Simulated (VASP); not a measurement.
# Na, self-consistent run: which settings are enough?

Na, P6_3/mmc (no. 194), 2 atoms in the cell. MS2; PAW potentials Na_pv (PBE set). VASP 6.6.1.

Wanted: energy within 0.2 meV/atom; Fermi level within 0.005 eV.

What the run is for: comparing ways to start.

POSCAR:
```
Na
1.0
    3.7670000000      0.0000000000      0.0000000000
   -1.8835000000      3.2623176961      0.0000000000
    0.0000000000      0.0000000000      6.1540000000
Na
2
Direct
    0.6666666667      0.3333333333      0.7500000000
    0.3333333333      0.6666666667      0.2500000000
```

## How the run starts

| How the run starts | Energy less reference (meV/atom) | Fermi level (eV) | Time (s) |
|---|---|---|---|
| from scratch: 48 SCF iterations | 0.00 | 0.1979 | 213 |
| PBE orbitals (WAVECAR): 9 + 17 SCF iterations (time of both runs) | -0.01 | 0.1981 | 111 |
| PBE density (CHGCAR): 9 + 62 SCF iterations (time of both runs) | -0.01 | 0.1982 | 291 |
| loose PBE orbitals: 6 + 9 SCF iterations (time of both runs) | 0.01 | 0.1978 | 54 |

Chosen: loose PBE orbitals: 6 + 9 SCF iterations (time of both runs), the fastest of those that stay within the tolerance.

## All choices together

| Input | Energy less reference (meV/atom) | Fermi level (eV) | Time (s) |
|---|---|---|---|
| chosen settings | 0.01 | 0.1978 | 54 |
| reference settings throughout | 0.00 | 0.1979 | 213 |

The tolerance is met.

## The input

INCAR.step1:
```
SYSTEM = Na
ISMEAR = 1 ; SIGMA = 0.1
LWAVE = .TRUE. ; LCHARG = .TRUE.
ISIF = 2 ; PREC = Accurate
LASPH = .TRUE. ; LREAL = .FALSE.
ALGO = Normal ; EDIFF = 0.001
NELM = 120 ; GGA_COMPAT = .FALSE.
ENCUT = 500 ; GGA = PE
```

INCAR.step2:
```
SYSTEM = Na
METAGGA = MS2 ; ISMEAR = 1
SIGMA = 0.1 ; LWAVE = .FALSE.
LCHARG = .FALSE. ; ISIF = 2
PREC = Accurate ; LASPH = .TRUE.
LREAL = .FALSE. ; ALGO = Normal
EDIFF = 1E-6 ; NELM = 120
GGA_COMPAT = .FALSE. ; ENCUT = 500
LMIXTAU = .TRUE. ; ISTART = 1
```

KPOINTS:
```
k-points
0
Gamma
  10 10 6
```

Commands (each step's output is kept before the next begins):
```
cat potpaw_PBE.64/Na_pv/POTCAR > POTCAR
cp INCAR.step1 INCAR
mpirun -np 1 vasp_std > vasp.out
cp INCAR.step2 INCAR
mpirun -np 1 vasp_std > vasp.out
```

The chosen input took VASP 6.6.1 54 s on 1 core (Intel Xeon 6975P-C (Granite Rapids)), a shared host.
